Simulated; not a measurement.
Computed with DFT PBE, scalar-relativistic, plane waves, PAW, and for the lanthanide a 4f-in-core norm-conserving potential. Cutoff 690 eV, Γ-centred meshes of about 0.25 Å⁻¹ or finer for metals and 0.3 Å⁻¹ for insulators (2π included), Gaussian smearing. No spin polarisation.

All energies are static (0 K, no zero-point motion).

Two forms of Ho₂Te₃ were relaxed alike.

A.

Space group P-62m (No. 189). a = 7.405 Å, b = 7.405 Å, c = 3.923 Å, α = 90.00°, β = 90.00°, γ = 120.00°
```
atom  site  symmetry       x       y       z
  Ho    2d      -6.. 0.3333  0.6667  0.5000
  Te    3f       m2m  0.0000  0.3610  0.0000
```

B.

Space group R-3m:H (No. 166). a = 4.363 Å, b = 4.363 Å, c = 33.019 Å, α = 90.00°, β = 90.00°, γ = 120.00°
```tsv
atom	site	symmetry	x	y	z
Ho	6c	3m	0.6667	0.3333	0.7273
Te	3a	-3m	0.0000	0.0000	0.0000
Te	6c	3m	0.3333	0.6667	0.8917
```

Problem. Which would you expect to be lower, and how large is the difference?

Solution. B is lower, by 79 meV/atom. A has space group P-62m (No. 189), 37.3 Å³/atom and a gap of 0.75 eV on its mesh; B has the tetradymite type, space group R-3m (No. 166), 36.3 Å³/atom and a gap of 1.08 eV. In A, around Ho lie 6 Te at 3.08 Å; Te has 4 Ho at 3.08 Å. In B, Ho has 3 Te at 2.97 Å and 3 Te at 3.22 Å; Te on a site of symmetry -3m is surrounded by 6 Ho at 3.22 Å; around Te on a site of symmetry 3m lie 3 Ho at 2.97 Å. Both come from trial cells of a structure search, whose lowest cell (P-4m2, 31.1 Å³/atom) lies 15 meV/atom below the lower of the two.

No dispersion correction is applied, so the spacing and binding between layers, chains or molecules are poorly described (R-3m), and this can change margins and order among such cells. These runs have no spin–orbit coupling, which can matter for Te. Kohn–Sham gaps at this level usually fall short of measured ones. The missing spin–orbit coupling can work the other way here. With atoms moved at random, A ended within 5 meV/atom of its own energy, in a cell of lower symmetry. Other cells relaxed within their symmetry can be saddle points. Some structure types and database cells were kept out of the candidates from the start, so a known form may be missing.

The lanthanide is trivalent by construction, without f bands, f moments or other valences.

Run times: 3 of the runs behind this (PBE cell relaxation; inputs of 5 atoms) took 1.9 to 3.1 min of wall time each, on one thread of Intel Xeon Platinum 8375C (Ice Lake). Launch command: `dft run input.yaml --threads 1 --pin off --max-ram 2816MiB --backend cpu --events-out ev --progress --plain --runs-dir out`. The hosts were shared, so the times are rough. The program was a development build.
